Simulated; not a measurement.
Computed with DFT PBE, scalar-relativistic, plane waves, PAW. Settings: cutoff 420 eV, Γ-centred meshes spaced at most about 0.3 Å⁻¹, and about 0.25 Å⁻¹ or finer for metals (2π included), Gaussian smearing. Collinear spin in cells that started with moments and kept them past the coarse steps, no spin elsewhere.

Temperature and zero-point effects are left out.

Two forms of Ti₂Ag were relaxed alike.

A. (site moments Ti 0.9 (×2) μB)

```
Ti Ag
1.0
     2.81604    0.00000    0.00000
     0.00000    2.81604    0.00000
     0.00000    0.00000    6.91178
Ti Ag
2 1
Direct
  0.50000 0.50000 0.31143
  0.50000 0.50000 0.68857
  0.00000 0.00000 0.00000
```

B. (no spin)

```
Ti Ag
1.0
     2.80058    0.00000    0.00000
     0.00000    2.80058    0.00000
     0.00000    0.00000   14.09717
Ti Ag
4 2
Cartesian
  1.4003 0.0000 2.5537
  1.4003 0.0000 9.6023
  0.0000 1.4003 4.4949
  0.0000 1.4003 11.5435
  1.4003 1.4003 0.0000
  0.0000 0.0000 7.0486
```

Problem. Which form is favoured at zero pressure, and by what margin per atom?

Solution. B is lower, by 215 meV/atom. A has space group P4/mmm (No. 123), 18.3 Å³/atom and no gap on its mesh; B has space group P4_2/nmc (No. 137), 18.4 Å³/atom and no gap. Counting all near atoms (those within 1.25 times the shortest distance at each site), A has Ti 9, Ag 12 and B has Ti 10, Ag 8. Their magnetic states differ too. Even the lower one lies +0.14 eV/atom against the reference forms of the elements (uncorrected), so neither is stable at this level. Both come from invented guesses. A third cell relaxed alike, in P6_3/mmc, lies 86 meV/atom below the lower of the two.

Another magnetic order may lie lower. Cells relaxed within their symmetry can be saddle points.

Timing: 3 of the runs behind this (PBE cell relaxation; inputs of 3 to 6 atoms) took 60 s to 3.1 min of wall time each, on one thread of Arm Neoverse V2. Launch command: `dft run input.yaml --threads 1 --pin off --max-ram 2560MiB --backend cpu --events-out ev --progress --plain --runs-dir out`. The hosts were shared, so the times are rough. The program was a development build.
